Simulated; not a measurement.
# Thickness series of a Ag/SiC/Ti junction, part 3 of 6

Wanted: T(E), the conductance and its decay constant for Ag/SiC/Ti. The lower electrode is Ag fcc(111), the upper one Ti hcp(0001); the barrier is SiC wurtzite(0001) (whole bilayers). In the first transport cell, after relaxation, the nearest pair of electrode and barrier is Ag–C at 2.20 Å, along the normal, at the lower face and Ti–Si at 2.69 Å, at a slant, at the upper one. All share a net of side 2.934 Å, which strains the lower electrode by +0.0 %, the upper one by +0.1 % and the barrier by -5.1 %, against typed lattice constants near PBE's. The first steps treat the bulk electrodes alone.

PBE DFT, plane waves, PAW files (the session's first sound run).

So far. Step 4 (Relaxing the interfaces): The largest force component on a free atom ends at 0.035 eV/Å. At one or more of this run's solves the program warned of density in the dipole ramp over its bound, where dipole, forces and levels can be off.

### 5. Transmission over a wide range of energy

This step: PBE DFT, plane waves, PAW files; ballistic transmission by layer matching between semi-infinite leads.

System of this step: Ag/SiC/Ti. The cell holds 27 atoms: 8 Ag, 4 C, 4 Si and 11 Ti. Cell: a = 2.934 Å, b = 2.934 Å, c = 66.629 Å, α = 90.0°, β = 90.0°, γ = 120.0°. Regions: left electrode, 8 atoms (8 Ag); barrier, 8 atoms (4 C and 4 Si); right electrode, 11 atoms (11 Ti). Vacuum lies along c.

The relaxed core is set between ideal electrode layers (this cell holds 8 atomic planes between the electrodes; where that differs from the relaxed slab, whole periods were copied in or cut out without a new relaxation), which the solver continues as semi-infinite leads. A wide energy window on a coarse mesh (18×18) shows where the Fermi level lies against the barrier's bands; the projected density of states shows how far the metals' states reach in.

input.yaml

```yaml
crystal:
  lattice:
    - [2.934, 0.0, 0.0]
    - [-1.467, 2.5409185347, 0.0]
    - [0.0, 0.0, 66.6288161956]
  atoms:
    - { symbol: Ag, position: [0.66666667, 0.33333333, 0.1050596484] }
    - { symbol: Ag, position: [0.0, 0.0, 0.1409698138] }
    - { symbol: Ag, position: [0.33333333, 0.66666667, 0.1768799793] }
    - { symbol: Ag, position: [0.66666667, 0.33333333, 0.2127901448] }
    - { symbol: Ag, position: [0.0, 0.0, 0.2487003103] }
    - { symbol: Ag, position: [0.33333333, 0.66666667, 0.2846104758] }
    - { symbol: Ag, position: [0.66666667, 0.33333333, 0.3205206412] }
    - { symbol: Ag, position: [0.0, 0.0, 0.3561713722] }
    - { symbol: C, position: [0.0, 0.0, 0.3892472993] }
    - { symbol: Si, position: [0.33333333, 0.66666667, 0.3983661729] }
    - { symbol: C, position: [0.33333333, 0.66666667, 0.4273308617] }
    - { symbol: Si, position: [0.0, 0.0, 0.4371004344] }
    - { symbol: C, position: [0.0, 0.0, 0.4658474881] }
    - { symbol: Si, position: [0.33333333, 0.66666667, 0.4756476108] }
    - { symbol: C, position: [0.33333333, 0.66666667, 0.5042712423] }
    - { symbol: Si, position: [0.0, 0.0, 0.5145183586] }
    - { symbol: Ti, position: [0.33333333, 0.66666667, 0.5459638201] }
    - { symbol: Ti, position: [0.66666667, 0.33333333, 0.5800953867] }
    - { symbol: Ti, position: [0.33333333, 0.66666667, 0.6150781606] }
    - { symbol: Ti, position: [0.66666667, 0.33333333, 0.6500609345] }
    - { symbol: Ti, position: [0.33333333, 0.66666667, 0.6850437084] }
    - { symbol: Ti, position: [0.66666667, 0.33333333, 0.7200264822] }
    - { symbol: Ti, position: [0.33333333, 0.66666667, 0.7550092561] }
    - { symbol: Ti, position: [0.66666667, 0.33333333, 0.78999203] }
    - { symbol: Ti, position: [0.33333333, 0.66666667, 0.8249748039] }
    - { symbol: Ti, position: [0.66666667, 0.33333333, 0.8599575778] }
    - { symbol: Ti, position: [0.33333333, 0.66666667, 0.8949403516] }
kpoints:
  mp_grid: { grid: [12, 12, 1] }
scf:
  occupations: { method: fermi_dirac, width: 0.1 }
  max_iter: 150
hamiltonian:
  xc: pbe
output:
  transmission:
    kmesh: [18, 18]
    e_range: [-2, 3]
    de: 0.1
    leads: [[3, 4], [21, 23]]
  dos: { projected: true, e_range: [-6, 5], de: 0.05 }
  write_potential: true
  write_density: true
  volumetric_format: npy
  elf: true
```

Started as:

```
dft run input.yaml --threads 4 --pin off --max-ram 12288MiB --backend cpu --events-out ev --progress --plain --runs-dir out
```

Numbers of over 12 decimals in the logs are rounded to 6 here.

What it wrote:

```text
[...]
Crystal: 27 atoms, lattice volume = 496.721 Å³
Basis set: ecut = 420 eV, 9595 PW (Γ)
Bands: 190, of which v1, the nominal top of the filled ones, is band 158 counted from 1 (157 counted from 0)
Symmetry: 6 space group operations
[...]
k-points: 19 of 144 (time reversal used)
[...]
SCF iter   1: F=—  HF=-91766.320247 eV  |F-HF|=—  |Δ(HF+E_count)|=         —  Δρ=1.38e-2  dr2=1.63e2  ethr=1.77e-3  ⟨swp⟩=6.8  Hψ=13948  notcnv=0
[...]
SCF iter  10: F=-91766.008694 eV  HF=-91766.008694 eV  |F-HF|=1.13e-8  |Δ(HF+E_count)|=   5.33e-9  Δρ=1.59e-6  dr2=2.77e-8  ethr=3.16e-11  ⟨swp⟩=7.1  Hψ=9414  notcnv=0
SCF 1 converged in 10 iterations: F = -91766.008694 eV  dr2 = 2.77e-8
[...]
transmission: 193 of 1924 steps passed
transmission: 385 of 1924 steps passed
[...]
transmission: 1924 of 1924 steps passed
WARN: The output density's exchange-correlation potential varies sharply where the density is thin. Do not read a vacuum level from v_tot or v_xc, or from such a field of the output density. On a cell that repeats whose density bears no net charge and no dipole along the vacuum's axis use v_es (v_loc + v_h of the components); under efield.dipole_correction with no amplitude use v_es + v_field, which holds any externa [...]
SCF converged after 10 iterations
Free energy (F): -91766.008694 eV
[...]
Internal energy: -91765.422181 eV  (E = F + TS)
E sigma→0 (E₀):  -91765.715438 eV
Entropy (-TS):   -0.586513 eV (-21.723 meV/atom)
Fermi energy:    10.742951 eV
[...]
--- Band table (eV; the first three rows and the last of 19) ---
  k-point 0: bands = [... 154 lower, 11.0248, 11.0248, 11.0937, 11.2322, 11.2830, 11.4009, 11.4009, 11.4025, ... 28 higher]
  k-point 1: bands = [... 154 lower, 10.8963, 10.9640, 10.9992, 11.0958, 11.1130, 11.2168, 11.2250, 11.2270, ... 28 higher]
  k-point 2: bands = [... 154 lower, 10.5625, 10.6153, 10.7698, 10.7951, 10.8238, 10.8949, 10.9586, 10.9790, ... 28 higher]
  k-point 18: bands = [... 154 lower, 10.5609, 10.6051, 10.6354, 10.7409, 10.7493, 10.7502, 10.8528, 10.8692, ... 28 higher]
--- Transmission ---
  basis      : 61 plane waves across, 52 finite elements along
  points     : 37, standing for a mesh of 18 x 18
  energies   : 51 from -2.000000 to 3.000000 eV about the Fermi level, 0.100000 eV apart; the leads are filled to 0.000000 eV, and channels, transmission and decay are at 0.000000 eV
  crystal 0  : Ag1, at the sites [3, 4], period 2.3927 Å, over 16.75 Å; its Hamiltonian steps by up to 37.8 meV: too much for a lead, lay more layers or, if its atoms are ordered, name the step of that order
    offset         : up to 0.0000 Å between an atom of the period and one for which it stands
    channels       : 8.055556e-1 a spin
    conductance    : none, the energies end too early or step too widely for 300 K: set another output.transmission.e_range or a lower de, or, where they end at an eighth of basis.ecutwfc, a higher one
    slowest decay  : 0.0204 /Å at (0.0556, 0.0000)
  crystal 1  : Ti2, at the sites [21, 23], period 4.6617 Å, over 23.31 Å; its Hamiltonian steps by up to 6.0 meV
[...]
channels       : 5.925926e-1 a spin
[...]
slowest decay  : 0.0318 /Å at (0.2222, 0.2222)
  junction   : crystal 0 to crystal 1, 14.68 to 45.18 Å
    transmission   : 2.283035e-2 a spin
[...]
```

It took 2.8 min on 4 threads of Arm Neoverse V1, shared host; peak memory 3.3 GiB; 11 min of CPU time.

This step gave:

| Property | Result |
| --- | --- |
| free energy | -91766.0087 eV |
| Fermi energy | 10.74 eV |
| level to which the leads are filled | 0 eV from the Fermi level |
| transmission at the Fermi level (a spin, zone mean) | 0.02283 |
| channels of the lower lead | 0.8056 |
| channels of the upper lead | 0.5926 |
| potential step in the lower lead | 37.8 meV |
| potential step in the upper lead | 6 meV |

One spin. The transmission, zone mean by energy, zero at the Fermi level:

energy (eV), transmission, zone mean and a bar:
```
    -2.00      0.176 ##############################
    -1.90      0.148 #########################
    -1.70      0.056 #########
    -1.60      0.014 ##
    -1.50      0.006 #
    -1.30      0.004 
    -1.20      0.009 #
    -1.10      0.009 #
    -1.00      0.049 ########
    -0.90      0.035 ######
    -0.80      0.034 ######
    -0.70      0.051 #########
    -0.60      0.031 #####
    -0.50      0.037 ######
    -0.40      0.035 ######
    -0.20      0.030 #####
    -0.10      0.031 #####
     0.00      0.023 ####
     0.20      0.011 ##
     0.30      0.005 #
     0.40      0.005 #
     0.60      0.006 #
     0.70      0.006 #
     0.80      0.005 #
     1.00      0.004 #
     1.10      0.003 
     1.20      0.001 
     1.40      0.001 
     1.50      0.001 
     1.60      0.002 
     1.80      0.006 #
     1.90      0.007 #
     2.10      0.013 ##
     2.20      0.021 ###
     2.30      0.024 ####
     2.50      0.014 ##
     2.60      0.008 #
     2.70      0.007 #
     2.90      0.008 #
     3.00      0.035 ######
```

One spin. Table of open channels, zone mean by energy, zero at the Fermi level:

```csv
energy (eV),lower lead,upper lead
-2.00,0.522,0.741
-1.80,0.522,0.657
-1.50,0.614,0.571
-1.30,0.651,0.694
-1.00,0.670,1.10
-0.80,0.670,1.47
-0.60,0.670,1.36
-0.30,0.818,0.481
-0.10,0.824,0.586
0.00,0.806,0.593
0.10,0.806,0.830
0.40,0.824,1.27
0.60,0.861,1.31
0.90,0.880,1.19
1.10,0.880,1.30
1.30,0.843,1.14
1.60,0.824,1.11
1.80,0.889,1.10
2.00,0.815,1.08
2.30,0.759,1.06
2.50,0.741,1.15
2.80,0.685,1.21
3.00,0.648,1.87
```

Transmission over k1 and k2. At 0.0000 eV from the Fermi level.

Values, 12 rows by 16 columns, each cell a mean:
```
0.000 0.000 0.000 0.000 0.000 0.000 0.000 0.000 0.000 0.000 0.000 0.000 0.000 0.000 0.000 0.000
0.000 0.000 0.000 0.000 0.000 0.000 0.000 0.000 0.000 0.000 0.000 0.000 0.000 0.000 0.000 0.000
0.004 0.000 0.000 0.000 0.000 0.000 0.007 0.001 0.000 0.000 0.000 0.001 0.002 0.001 0.000 0.000
0.001 0.000 0.000 0.000 0.000 0.019 0.076 0.081 0.026 0.000 0.000 0.000 0.001 0.001 0.000 0.000
0.000 0.000 0.000 0.000 0.010 0.086 0.380 0.325 0.292 0.196 0.038 0.000 0.000 0.000 0.000 0.000
0.000 0.000 0.000 0.000 0.000 0.046 0.368 0.050 0.017 0.196 0.236 0.016 0.000 0.000 0.000 0.000
0.000 0.000 0.000 0.000 0.000 0.000 0.069 0.320 0.150 0.222 0.346 0.071 0.004 0.000 0.000 0.000
0.000 0.000 0.000 0.000 0.000 0.000 0.007 0.037 0.185 0.234 0.177 0.042 0.004 0.000 0.000 0.000
0.004 0.000 0.000 0.001 0.002 0.001 0.000 0.000 0.000 0.004 0.011 0.000 0.000 0.000 0.000 0.000
0.001 0.000 0.000 0.000 0.001 0.001 0.000 0.000 0.000 0.000 0.000 0.000 0.000 0.000 0.000 0.000
0.000 0.000 0.000 0.000 0.000 0.000 0.000 0.000 0.000 0.000 0.000 0.000 0.000 0.000 0.000 0.000
0.000 0.000 0.000 0.001 0.003 0.001 0.000 0.000 0.000 0.000 0.000 0.001 0.003 0.001 0.000 0.000
```
Columns: k1 (b1) from -0.5 to 0.444; rows upwards: k2 (b2) from -0.5 to 0.444.

Open channels of the lower lead over k1 and k2. At 0.0000 eV from the Fermi level.

Ten even steps from '0' (0.00) to '9' (1.00):
```
999999999990000000
999999999999000000
999999999999900000
999999999999990000
999999999999999000
999999999999999900
999999999999999990
999999990099999999
999999990009999999
999999999009999999
909999999999999999
900999999999999999
900099999999999999
900009999999999999
900000999999999999
900000099999999999
900000009999999999
999999999999999999
```
Columns: k1 (b1) from -0.5 to 0.444; rows upwards: k2 (b2) from -0.5 to 0.444.

Open channels of the upper lead over k1 and k2. At 0.0000 eV from the Fermi level.

Ten even steps from '_' (0.00) to '@' (2.00):
```
________________________@@@@@@@@@@__
________________________@@@@@@@@@@@@
__________________________@@@@@@@@@@
@@________________________@@@@@@@@@@
@@____________@@____________@@@@@@@@
____________++++++++____________@@@@
__________@@++@@@@@@++@@____________
____________++@@@@@@@@++____________
____________++@@@@@@@@@@++__________
______________++@@@@@@@@++__________
______________@@++@@@@@@++@@________
__@@@@____________++++++++__________
@@@@@@@@@@____________@@____________
@@@@@@@@@@@@________________________
__@@@@@@@@@@________________________
__@@@@@@@@@@@@______________________
____@@@@@@@@@@______________________
________@@@@______________@@@@______
```
Columns: k1 (b1) from -0.5 to 0.444; rows upwards: k2 (b2) from -0.5 to 0.444.

Projected DOS an atom over height of the atomic layer and energy from the Fermi level. Layers: Ag Ag Ag Ag Ag Ag Ag Ag C Si C Si C Si C Si Ti Ti Ti Ti Ti Ti Ti Ti Ti Ti Ti; projections on atoms miss part of the total, and the computed bands can run out at the top of the range; a column is the mean of 2 neighbouring layers, the last of those left over.

Values in states/eV, 22 rows by 14 columns, each cell a mean:
```
0.18 0.16 0.11 0.16 0.05 0.02 0.03 0.09 1.37 1.10 1.04 1.03 1.16 1.79
0.23 0.17 0.22 0.16 0.04 0.01 0.02 0.05 1.35 1.37 1.33 1.32 1.41 1.59
0.12 0.15 0.12 0.09 0.03 0.01 0.01 0.06 1.95 2.33 2.42 2.40 2.24 1.76
0.19 0.16 0.17 0.13 0.06 0.02 0.02 0.09 2.06 2.03 2.03 2.01 2.09 2.21
0.27 0.20 0.19 0.17 0.14 0.04 0.02 0.08 1.46 2.04 1.99 2.04 1.67 2.63
0.22 0.16 0.17 0.24 0.42 0.09 0.03 0.07 0.87 0.89 0.90 0.91 1.04 2.53
0.33 0.35 0.36 0.43 0.73 0.22 0.09 0.15 1.43 1.23 1.20 1.17 1.14 1.64
0.13 0.12 0.12 0.17 0.41 0.25 0.14 0.17 1.60 1.65 1.61 1.63 1.71 1.72
0.21 0.17 0.16 0.29 0.51 0.35 0.21 0.16 1.06 1.22 1.30 1.26 1.23 1.39
0.23 0.19 0.19 0.28 0.51 0.43 0.34 0.29 0.93 1.16 1.12 1.18 1.06 0.85
0.30 0.34 0.36 0.29 0.32 0.36 0.42 0.47 1.24 1.32 1.35 1.32 1.40 1.12
0.16 0.16 0.15 0.32 0.40 0.50 0.49 0.67 1.14 1.02 1.00 1.02 1.08 0.72
0.27 0.30 0.35 0.94 0.45 0.61 0.49 0.58 0.71 0.79 0.80 0.80 0.75 0.50
3.25 3.60 3.51 3.02 0.30 0.45 0.40 0.43 0.44 0.53 0.52 0.53 0.49 0.36
3.74 2.82 2.95 3.35 0.38 0.58 0.64 0.57 0.26 0.22 0.24 0.24 0.22 0.23
3.59 3.46 3.43 3.54 0.39 0.40 0.50 0.41 0.24 0.26 0.24 0.23 0.26 0.21
3.26 2.81 2.79 3.08 0.31 0.34 0.37 0.36 0.20 0.20 0.23 0.23 0.19 0.17
4.00 3.99 3.99 3.50 0.31 0.34 0.38 0.40 0.14 0.13 0.14 0.13 0.15 0.12
2.73 2.91 2.91 2.77 0.40 0.29 0.31 0.34 0.12 0.17 0.16 0.17 0.15 0.08
2.46 2.30 2.28 2.79 0.37 0.27 0.37 0.38 0.11 0.09 0.07 0.07 0.11 0.05
3.30 3.25 3.32 2.81 0.23 0.23 0.32 0.34 0.08 0.09 0.10 0.09 0.09 0.02
1.54 2.51 2.42 1.32 0.25 0.36 0.34 0.39 0.05 0.05 0.05 0.05 0.04 0.01
```
Columns: height of the atomic layer (Å) from 8.2 to 59.6 (not evenly spaced); rows upwards: energy from the Fermi level (eV) from -6 to 1.95.

Valence density in the ca plane at fractional y = 0.667, with atoms of Ag and Si and C and Ti within 0.2 Å of it. It is the smooth field of the valence electrons, not physical close to the nuclei.

Ten steps, logarithmic in the rise over the least value, from '0' (0.11 × 1e0 e/Å³) to '9' (9.43 × 1e0 e/Å³), each cell a mean:
```
00123221123332001222221111111134321111111123
00122221123332001222221111111134321111111123
11234321123332112343221234311122211123321112
23455431012322234554311478631111111257752111
34566531012201345665312699952111111479974111
34566531012101345665312699962111111489984111
33455431012322334554311478741111111268862111
11234321123332122343221234311122211124421112
```
Columns run along c (16.0 Å, from fractional 0.41 to 0.65 of the cell), rows up along a (2.9 Å). Atoms in or near the plane, at fractional coordinates: C at (0.43, 0.33), Si at (0.48, 0.33), C at (0.50, 0.33), Ti at (0.55, 0.33), Ti at (0.62, 0.33).

Electrostatic potential energy in the ca plane at fractional y = 0.667, with atoms of Ag and Si and C and Ti within 0.2 Å of it. With pseudopotentials it is smooth inside the atoms' cores, unlike the true potential.

Ten even steps from '0' (-48 eV) to '9' (14 eV), each cell a mean:
```
99999998768999767899999999999877899999999998
99999998768999767899999999999877899999999998
97779999888999888999998789998888999987889988
75457999999999999999974347975689999743478755
53235899999999999999850016830179998610057400
53235899999999999999850015830169998510057400
64346999999999999999973247874589999742378744
87678999889999888999988789998888999887789988
```
Columns run along c (16.0 Å, from fractional 0.27 to 0.51 of the cell; values clipped at the 3rd and 97th percentile), rows up along a (2.9 Å). Atoms in or near the plane, at fractional coordinates: Ag at (0.28, 0.33), Si at (0.40, 0.33), C at (0.43, 0.33), Si at (0.48, 0.33), C at (0.50, 0.33).

ELF in the ca plane at fractional y = 0.667, with atoms of Ag and Si and C and Ti within 0.2 Å of it. It is the smooth field of the valence electrons, not physical close to the nuclei.

Ten even steps from '0' (0.07) to '9' (0.87), each cell a mean:
```
31111111111233211123211468873002454235678730
31111111111233211123311468873002454235678730
21111222111122111112211368973246897423589742
11113564211111110011100146633688798411366426
11124786411111110000000022123996147400121228
11125797411111110000000011123996047400111229
11113565211111110011100145523788788400355326
11111232111121111112111368974347898422589743
```
Columns run along c (16.0 Å, from fractional 0.25 to 0.49 of the cell), rows up along a (2.9 Å). Atoms in or near the plane, at fractional coordinates: Ag at (0.28, 0.33), Si at (0.40, 0.33), C at (0.43, 0.33), Si at (0.48, 0.33).

At the Fermi level the transmission is 0.023, as a zone mean for one spin on this coarse mesh. At the Fermi level the layers of this cell's barrier hold from 0.017 to 0.78 states an eV and atom. In the worse lead the potential repeats within 38 meV, which the program flags as too much for a lead, so G carries that doubt.

(Continued in part 4 of 6.)

[Logs are printed without paths, hosts, clocks, repeated set-up lines and the standing remarks that a program may print on its own settings, such as how far it seeks lower states.]

[Hosts, paths, dates, database ids (printed as entryN), source tags and the programs' standing remarks are cut or masked in the printed files.]
